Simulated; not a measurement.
Put BaHf₂O₄ in Cmcm (No. 63): Ba on 4c; Hf on 8f; O on 4c, 4b and 8f. This trial cell of BaHf₂O₄ was written down by chemical analogy.

These are results of DFT PBE, scalar-relativistic, plane waves, PAW, not measurements. Cutoff 420 eV, Γ-centred mesh, Gaussian smearing, no spin polarisation.

The zero of energy is the elements' standard structures at the same level (O₂ as a molecule); no fitted shifts are applied.

Problem. Which cell and coordinates does it relax to?

Solution.

Space group Cmcm (No. 63). a = 3.443 Å, b = 10.614 Å, c = 10.829 Å, α = 90.00°, β = 90.00°, γ = 90.00°
```csv
atom,site,symmetry,x,y,z
Ba,4c,m2m,0.5000,0.1138,0.7500
Hf,8f,m..,0.0000,0.1243,0.0616
O,4c,m2m,0.0000,0.0829,0.2500
O,4b,2/m..,0.5000,0.0000,0.5000
O,8f,m..,0.0000,0.2495,0.5957
```

Ba is surrounded by 6 O at 2.71–2.80 Å, 2 O at 2.96 Å, 1 O at 3.22 Å, 2 Ba at 3.44 Å, 2 Hf at 3.45 Å and 8 Hf at 3.68–3.79 Å; around Hf lie 6 O at 2.09–2.27 Å, 1 Hf at 2.96 Å, 4 Hf at 3.44 Å, 1 Ba at 3.45 Å and 4 Ba at 3.68–3.79 Å; O on a site of symmetry m2m has 2 Hf at 2.09 Å and 2 Ba at 2.71 Å; O on a site of symmetry 2/m is surrounded by 4 Hf at 2.27 Å, 2 O at 2.85 Å and 2 Ba at 2.96 Å; 1 more site not described. Another local minimum with the same sites may exist.

Problem. And its energy and gap?

Solution. The energy over the elements is −2.84 eV/atom and the gap on the 10×10×4 mesh of the 14-atom cell is 0 eV (a metal).

The last run used Gaussian smearing of 0.10 eV. Spin–orbit coupling, which can matter for Hf, is left out. A structure relaxed within its symmetry needn't be a true minimum. Another cell of the same search, in Cmmm, lies 66 meV/atom lower, so this cell isn't the stable form at this level.

Timing: 3 of the runs behind this (PBE cell relaxation; inputs of 7 to 14 atoms) took 4.7 to 14 min of wall time each, on one thread of Intel Xeon Platinum 8259CL (Skylake/Cascade Lake). Launch command: `dft run input.yaml --threads 1 --pin off --max-ram 2560MiB --backend cpu --events-out ev --progress --plain --runs-dir out`. The hosts were shared, and the program was a development build.
